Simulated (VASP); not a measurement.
# H (Pm-3m) in VASP: electric field gradients with PBE

Aim: the electric field gradients of H with PBE.

Program: VASP 6.6.1. These are calculated values, not measurements. Logs are shortened: lines on timing, memory, paths and dates and some standing lists are left out, and cuts for length are marked.

### 1 The undisturbed crystal

It takes space group Pm-3m (No. 221, cubic). Conventional cell: a = 1.457 Å, b = 1.457 Å, c = 1.457 Å, α = 90.00°, β = 90.00°, γ = 90.00°. H (site symmetry m-3m) has 6 H at 1.46 Å as nearest neighbours.

The real solid is made of molecules; this cell is a model form.

### 2 Electric field gradients, PBE (volume scaled by 1.02, PAW files)

Input file INCAR:

```
PREC = Accurate
ENCUT = 520
EDIFF = 1E-8
ISMEAR = -1
SIGMA = 0.08
LREAL = F
LASPH = T
NELM = 80
ALGO = Normal
ISIF = 2
LWAVE = F
LCHARG = F
GGA = PE
LEFG = T
NBANDS = 6
```

Input file KPOINTS:

```
Automatic mesh
0
Gamma
  16 16 16
```

Input file POSCAR:

```
H
1.0
    1.4665152179      0.0000000000      0.0000000000
    0.0000000000      1.4665152179      0.0000000000
    0.0000000000      0.0000000000      1.4665152179
H
1
Direct
    0.0000000000      0.0000000000      0.0000000000
```

Potentials or basis: VASP PAW PBE potentials, release 64 (H).

Command:

```bash
cat potpaw_PBE.64/H/POTCAR > POTCAR
mpirun -np 1 vasp_std > vasp.out
```

OUTCAR:

```text
PREC = Accurate
   ENCUT = 520
   EDIFF = 1E-8
   ISMEAR = -1
   LREAL = F
   LASPH = T
   NELM = 80
   ISIF = 2
   GGA = PE

 ion  position               nearest neighbor table
   1  0.000  0.000  0.000-

  LATTYP: Found a simple cubic cell.
 ALAT       =     1.4665152179

  Lattice vectors:

 A1 = (   1.4665152179,   0.0000000000,   0.0000000000)
 A2 = (   0.0000000000,   1.4665152179,   0.0000000000)
 A3 = (   0.0000000000,   0.0000000000,   1.4665152179)

Analysis of symmetry for initial positions (statically):
=====================================================================
 Subroutine PRICEL returns:
 Original cell was already a primitive cell.

 Routine SETGRP: Setting up the symmetry group for a
 simple cubic supercell.

 Subroutine GETGRP returns: Found 48 space group operations
 (whereof 48 operations were pure point group operations)
 out of a pool of 48 trial point group operations.

The static configuration has the point symmetry O_h .

Analysis of symmetry for dynamics (positions and initial velocities):
=====================================================================
 Subroutine PRICEL returns:
 Original cell was already a primitive cell.

 Routine SETGRP: Setting up the symmetry group for a
 simple cubic supercell.

 Subroutine GETGRP returns: Found 48 space group operations
 (whereof 48 operations were pure point group operations)
 out of a pool of 48 trial point group operations.

The dynamic configuration has the point symmetry O_h .

 Subroutine INISYM returns: Found 48 space group operations
 (whereof 48 operations are pure point group operations),
 and found     1 'primitive' translations

----------------------------------------------------------------------------------------

                                     Primitive cell

  volume of cell :       3.1540

  direct lattice vectors                    reciprocal lattice vectors
     1.466515218  0.000000000  0.000000000     0.681888594  0.000000000  0.000000000
     0.000000000  1.466515218  0.000000000     0.000000000  0.681888594  0.000000000
     0.000000000  0.000000000  1.466515218     0.000000000  0.000000000  0.681888594

  length of vectors
     1.466515218  1.466515218  1.466515218     0.681888594  0.681888594  0.681888594

  position of ions in fractional coordinates (direct lattice)
     0.000000000  0.000000000  0.000000000

  ion indices of the primitive-cell ions
   primitive index   ion index
                 1           1

----------------------------------------------------------------------------------------

 KPOINTS: Automatic mesh

Automatic generation of k-mesh.
 Grid dimensions read from file:
 generate k-points for:   16   16   16

 Generating k-lattice:

  Cartesian coordinates                     Fractional coordinates (reciprocal lattice)
     0.042618037  0.000000000  0.000000000     0.062500000  0.000000000  0.000000000
     0.000000000  0.042618037  0.000000000     0.000000000  0.062500000  0.000000000
     0.000000000  0.000000000  0.042618037     0.000000000  0.000000000  0.062500000

  Length of vectors
     0.042618037  0.042618037  0.042618037

  Shift w.r.t. Gamma in fractional coordinates (k-lattice)
     0.000000000  0.000000000  0.000000000

 Subroutine IBZKPT returns following result:
 ===========================================

 Found    165 irreducible k-points:

 Following reciprocal coordinates:
            Coordinates               Weight
  0.000000  0.000000  0.000000      1.000000
  0.062500  0.000000  0.000000      6.000000
  0.125000  0.000000  0.000000      6.000000
  0.187500  0.000000  0.000000      6.000000
  0.250000  0.000000  0.000000      6.000000
  0.312500  0.000000  0.000000      6.000000
[... 16 lines left out ...]
  0.437500  0.125000  0.000000     24.000000
  0.500000  0.125000  0.000000     12.000000
 [... further k-points ...]
   k-points           NKPTS =    165   k-points in BZ     NKDIM =    165   number of bands    NBANDS=      6
   number of dos      NEDOS =    301   number of ions     NIONS =      1
   total plane-waves  NPLWV =   1728
   dimension x,y,z NGX =    12 NGY =   12 NGZ =   12
   dimension x,y,z NGXF=    24 NGYF=   24 NGZF=   24
   ions per type =               1
   NGX,Y,Z   is equivalent  to a cutoff of  13.60, 13.60, 13.60 a.u.
   NGXF,Y,Z  is equivalent  to a cutoff of  27.21, 27.21, 27.21 a.u.
 SYSTEM =  unknown system
   PREC   = accura    normal or accurate (medium, high low for compatibility)
   ISTART =      0    job   : 0-new  1-cont  2-samecut
   ICHARG =      2    charge: 1-file 2-atom 10-const
   ISPIN  =      1    spin polarized calculation?
   LNONCOLLINEAR =      F non collinear calculations
   LSORBIT =      F    spin-orbit coupling
   LASPH  =      T    aspherical Exc in radial PAW
   ENCUT  =  520.0 eV  38.22 Ry    6.18 a.u.   2.73  2.73  2.73*2*pi/ulx,y,z
   NELM   =     80;   NELMIN=  2; NELMDL= -5     # of ELM steps
   EDIFF  = 0.1E-07   stopping-criterion for ELM
   LREAL  =      F    real-space projection
   EDIFFG = 0.1E-06   stopping-criterion for IOM
   NSW    =      0    number of steps for IOM
   IBRION =     -1    ionic relax: 0-MD 1-quasi-New 2-CG
   NFREE  =      0    steps in history (QN), initial steepest desc. (CG)
   ISIF   =      2    stress and relaxation
   ISYM   =      2    0-nonsym 1-usesym 2-fastsym
   POTIM  = 0.5000    time-step for ionic-motion
   TEBEG  =    0.0;   TEEND  =   0.0 temperature during run
   PSTRESS=    0.0 pullay stress
   NELECT =       1.0000    total number of electrons
   NUPDOWN=      -1.0000    fix difference up-down
   EMIN   =  10.00;   EMAX   =-10.00  energy-range for DOS
   EFERMI =   0.00;   METHOD = LEGACY
   ISMEAR =    -1;   SIGMA  =   0.08  broadening in eV -4-tet -1-fermi 0-gaus
   EFERMI_NEDOS =   21; number of points for ismear=-14 and -15
   IALGO  =     38    algorithm
   IMIX   =      4    mixing-type and parameters
     AMIX     =   0.40;   BMIX     =  1.00
     AMIX_MAG =   1.60;   BMIX_MAG =  1.00
  volume/ion in A,a.u.               =       3.15        21.28
  Fermi-wavevector in a.u.,A,eV,Ry     =   1.116319  2.109537 16.955142  1.246168
  Thomas-Fermi vector in A             =   2.252932
   LORBIT       =      0    0 simple, 1 ext, 2 COOP (PROOUT), +10 PAW based schemes
   GGA     = PE    functional components
   LHFCALC =     F    Hartree Fock is set to
   AEXX    =    0.0000 exact exchange contribution
   IVDW    =     0    specifies the selected vdW correction
   LEPSILON=     F    determine dielectric tensor
   LRPA    =     F    only Hartree local field effects (RPA)
 non-spin polarized calculation
  energy-cutoff  :      520.00
  volume of cell :        3.15
 maximum number of plane-waves:        94
 NGX is ok and might be reduce to    12
   NGX =  5   NGY =  5   NGZ =  5

 number of electron       1.0000000 magnetization

 Free energy of the ion-electron system (eV)
  ---------------------------------------------------
  ext. energy  EPLUGINS =         0.00000000
  ---------------------------------------------------
  free energy    TOTEN  =        -2.29355620 eV

  energy without entropy =       -2.29112216  energy(sigma->0) =       -2.29233918

 E-fermi :   1.9206     XC(G=0): -10.8060

 val. band max:        1.7787976006   @ k =   0.4375   0.1875   0.1250
 cond. band min:       1.9900031395   @ k =   0.5000   0.1250   0.1250
 fundamental gap:      0.2112055389
 Fermi energy:         1.9205955200

 k-point     1 :       0.0000    0.0000    0.0000
  band No.  band energies     occupation
      1     -13.3634      2.00000
      2      47.3098      0.00000
      3      58.7549      0.00000
      4      58.7549      0.00000
      5      58.7549      0.00000
      6      60.7320      0.00000

 k-point     2 :       0.0625    0.0000    0.0000
  band No.  band energies     occupation
      1     -13.1005      2.00000
      2      45.2219      0.00000
      3      54.5939      0.00000
      4      59.0256      0.00000
      5      59.0256      0.00000
      6      61.0040      0.00000

 k-point     3 :       0.1250    0.0000    0.0000
  band No.  band energies     occupation
      1     -12.3136      2.00000
      2      39.5196      0.00000
      3      53.5948      0.00000
      4      59.8371      0.00000
      5      59.8371      0.00000
      6      61.8197      0.00000

 k-point     4 :       0.1875    0.0000    0.0000
  band No.  band energies     occupation
      1     -11.0092      2.00000
      2      32.8950      0.00000
      3      54.3460      0.00000
      4      61.1865      0.00000
      5      61.1865      0.00000
      6      63.1782      0.00000

 k-point     5 :       0.2500    0.0000    0.0000
  band No.  band energies     occupation
      1      -9.2007      2.00000
      2      26.4707      0.00000
      3      55.8424      0.00000
      4      63.0698      0.00000
      5      63.0698      0.00000
      6      65.0778      0.00000

 k-point     6 :       0.3125    0.0000    0.0000
  band No.  band energies     occupation
      1      -6.9213      2.00000
      2      20.5243      0.00000
      3      57.8103      0.00000
      4      65.4739      0.00000
      5      65.4739      0.00000
      6      67.5133      0.00000

 k-point     7 :       0.3750    0.0000    0.0000
  band No.  band energies     occupation
      1      -4.2582      2.00000
      2      15.2190      0.00000
      3      60.0331      0.00000
      4      68.3625      0.00000
      5      68.3625      0.00000
      6      70.4704      0.00000

 k-point     8 :       0.4375    0.0000    0.0000
  band No.  band energies     occupation
      1      -1.5240      2.00000
      2      10.8919      0.00000
      3      62.0713      0.00000
      4      71.5754      0.00000
      5      71.5754      0.00000
      6      73.8801      0.00000
[... 91 lines left out ...]
 k-point    19 :       0.1875    0.1250    0.0000
  band No.  band energies     occupation
      1      -9.9617      2.00000
      2      33.5789      0.00000
      3      43.6223      0.00000
      4      59.7629      0.00000
      5      62.2685      0.00000
      6      78.6177      0.00000

 k-point    20 :       0.2500    0.1250    0.0000
  band No.  band energies     occupation
      1      -8.1557      2.00000
      2      27.4184      0.00000
      3      45.0133      0.00000
      4      61.4886      0.00000
      5      64.1516      0.00000
      6      79.9750      0.00000

 k-point    21 :       0.3125    0.1250    0.0000
  band No.  band energies     occupation
      1      -5.8798      2.00000
      2      21.5423      0.00000
      3      47.1482      0.00000
      4      63.6115      0.00000
      5      66.5556      0.00000
      6      75.0573      0.00000

 k-point    22 :       0.3750    0.1250    0.0000
  band No.  band energies     occupation
      1      -3.2245      2.00000
      2      16.2674      0.00000
      3      49.7392      0.00000
      4      65.5894      0.00000
      5      69.4425      0.00000
      6      70.4037      0.00000

 k-point    23 :       0.4375    0.1250    0.0000
  band No.  band energies     occupation
      1      -0.5024      2.00000
      2      11.9624      0.00000
      3      52.4287      0.00000
      4      64.2570      0.00000
      5      70.1028      0.00000
      6      72.6539      0.00000

 k-point    24 :       0.5000    0.1250    0.0000
  band No.  band energies     occupation
      1       0.9837      1.99998
      2       9.9469      0.00000
      3      53.9046      0.00000
      4      62.5132      0.00000
      5      71.2908      0.00000
      6      74.8415      0.00000

 [... further k-points ...]

------------------------ aborting loop because EDIFF is reached ----------------------------------------

  FORCE on cell =-STRESS in cart. coord.  units (eV):
  Direction    XX          YY          ZZ          XY          YZ          ZX
  --------------------------------------------------------------------------------------
  -------------------------------------------------------------------------------------
  Total       -0.0473057     -0.0473057     -0.0473057      0.0000000      0.0000000     -0.0000000
  in kB      -24.0305598    -24.0305598    -24.0305598      0.0000000      0.0000000     -0.0000000
  external PRESSURE =     -24.0305598 kB  Pullay stress =       0.0000000 kB

 VOLUME and BASIS-vectors are now :
 -----------------------------------------------------------------------------
  energy-cutoff  :      520.00
  volume of cell :        3.15
      direct lattice vectors                 reciprocal lattice vectors
     1.466515218  0.000000000  0.000000000     0.681888594  0.000000000  0.000000000
     0.000000000  1.466515218  0.000000000     0.000000000  0.681888594  0.000000000
     0.000000000  0.000000000  1.466515218     0.000000000  0.000000000  0.681888594

 POSITION                                       TOTAL-FORCE (eV/Angst)
 -----------------------------------------------------------------------------------
      0.00000      0.00000      0.00000         0.000000      0.000000      0.000000
 -----------------------------------------------------------------------------------
    total drift:                               -0.000000      0.000000     -0.000000

  FREE ENERGIE OF THE ION-ELECTRON SYSTEM (eV)
  ---------------------------------------------------
  free  energy   TOTEN  =        -2.2935562008 eV

  energy  without entropy=       -2.2911221588  energy(sigma->0) =       -2.29233918

 Electric field gradients (V/A^2)
---------------------------------------------------------------------
 ion       V_xx      V_yy      V_zz      V_xy      V_xz      V_yz
---------------------------------------------------------------------
   1      -0.000    -0.000     0.000    -0.000     0.000    -0.000
---------------------------------------------------------------------

 Electric field gradients after diagonalization (V/A^2)
 (convention: |V_zz| > |V_xx| > |V_yy|)
----------------------------------------------------------------------
 ion       V_xx      V_yy      V_zz     asymmetry (V_yy - V_xx)/ V_zz
----------------------------------------------------------------------
   1      -0.000    -0.000     0.000       0.404
----------------------------------------------------------------------

           NMR quadrupolar parameters

 Cq : quadrupolar parameter    Cq=e*Q*V_zz/h
 eta: asymmetry parameters     (V_yy - V_xx)/ V_zz
 Q  : nuclear electric quadrupole moment in mb (millibarn)
----------------------------------------------------------------------
 ion       Cq(MHz)       eta       Q (mb)
----------------------------------------------------------------------
   1       0.000       0.404       1.000
----------------------------------------------------------------------
```

It took 1.1 s on 1 thread of Intel Xeon 6975P-C (Granite Rapids), shared host; peak memory 0.1 GiB.

What came out:

```
Free energy            : -2.2936 eV
Pressure               : -2.4 GPa
Band gap on the k mesh : none (metal or under the smearing width)
```

Levels at points of the mesh, in eV from the Fermi level:
```tsv
k point	band 1	band 2
(0.00, 0.00, 0.00)	-15.28	45.39
(0.50, 0.00, 0.00)	-1.95	6.94
(0.50, 0.50, 0.00)	9.77	22.84
(0.50, 0.50, 0.50)	19.72	38.25
```

Electric field gradients, principal values (V/Å²):
| atom | Vxx | Vyy | Vzz |
| --- | --- | --- | --- |
| 1 H | 0.000 | 0.000 | 0.000 |
